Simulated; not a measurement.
This trial cell of SnPbO2 was written down by chemical analogy (P4/nmm, No. 129). Its size is a guess.

```
CELL_PARAMETERS angstrom
3.88000 0.00000 0.00000
0.00000 3.88000 0.00000
0.00000 0.00000 9.80000
ATOMIC_POSITIONS crystal
Sn 0.50000 0.00000 0.13200
Sn 0.00000 0.50000 0.86800
Pb 0.00000 0.50000 0.36800
Pb 0.50000 0.00000 0.63200
O 0.00000 0.00000 0.25000
O 0.50000 0.50000 0.25000
O 0.00000 0.00000 0.75000
O 0.50000 0.50000 0.75000
```

All numbers below come from an electronic-structure code, DFT PBE, scalar-relativistic, plane waves, PAW. Cutoff 420 eV, Gaussian smearing, Γ-centred meshes. Cell and atoms relax first on a coarse mesh, the cell is then made exact in the group found at 0.06 to 0.08 Å, and last on a converged mesh; the steps can't lower the symmetry of their start. No spin polarisation.

A guess keeps its type if space group and coordination stay and the shape of the cell changes little (axis ratios within about 15 %, angles within 6°); the volume may change.

Task: Does it keep its structure type, or change into something else?

Result: It keeps its type. The symmetry stays P4/nmm (No. 129). The volume per atom grows by 14.2 %, from 18.4 to 21.1 Å³. The shortest distance goes from 2.26 Å (Pb–O and Sn–O) to 2.27 Å (Sn–O). The ratio c/a of the conventional cell changes by a factor of 1.08. Counting neighbours within 15 % of an atom's shortest distance, the start has O 4, Pb 4, Sn 4 and the end O 4, Pb 4, Sn 4.

The last run used an 8×8×4 mesh (in the run's order of axes) for its 8-atom cell and Gaussian smearing of 0.02 eV. Weakly bound directions are ill-defined at this level, which has no dispersion term. These runs have no spin–orbit coupling, which can matter for Pb. Symmetry constrained the relaxation, so the result can be a saddle point. Another cell of the same search, in Pmma, lies 23 meV/atom lower, so this cell isn't the stable form at this level.

Cost: 3 of the runs behind this (PBE cell relaxation; inputs of 8 atoms) took 25 s to 5.2 min of wall time each, on one thread of Arm Neoverse V2. Launch command: `dft run input.yaml --threads 1 --pin off --max-ram 2560MiB --backend cpu --events-out ev --progress --plain --runs-dir out`. The hosts were shared with other jobs. The program was a development build.
